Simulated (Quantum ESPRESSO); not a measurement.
Runs of Quantum ESPRESSO 7.5 on TiSe. It takes space group P4_2/mmc (No. 131, tetragonal). Conventional cell: a = 4.563 Å, b = 4.563 Å, c = 5.681 Å, α = 90.00°, β = 90.00°, γ = 90.00°. Ti (site symmetry mmm) has 4 Se at 2.69 Å as nearest neighbours. Around Se (site symmetry -4m2) lie 4 Ti at 2.69 Å and 2 Se at 2.84 Å. The cell comes from a database or a generator and needn't be the stable form of this composition.

```tsv
level	form of the LDA correlation	gap on the mesh (eV)	pressure (GPa)	moment (μB)
LDA+U	PZ81	none	-1.7	4.54
PBE+U	-	none	2.6	4.54
RPBE+U	-	none	(b)	4.60
revPBE+U	-	none	3.8	(a)
PBEsol+U	-	none	0.2	4.54
PW91+U	-	none	2.5	4.54
```

Alike in all rows: task single point; potentials or basis unnamed-code NC SR PBE; spin collinear, ferromagnetic start; Ti d U = 3 eV; cell as given; k mesh 4 × 4 × 3; cutoff (eV) 1170; smearing gaussian 0.05 eV; the mesh is coarse, so values aren't converged.

Fill in the values left out.

(a) 4.61; (b) 4.2.

Caveats: all runs use coarse meshes; the potentials were made for another functional, which shifts forces and pressure (some runs).

A k mesh can miss the band edges, and the runs leave out spin-orbit coupling on Se.

A gap of «none» marks a metal or a gap under the smearing width.

Wall time of the runs with 4 atoms in the input: PBEsol+U single point, 2.4 min; revPBE+U single point, 2.4 min; PBE+U single point, 2.5 min; RPBE+U single point, 2.6 min; LDA+U single point, 2.8 min; PW91+U single point, 2.9 min. They ran on 2 MPI ranks of Arm Neoverse V1. The times give a sense of scale, and aren't a controlled comparison. The hosts were shared, so the times are rough.
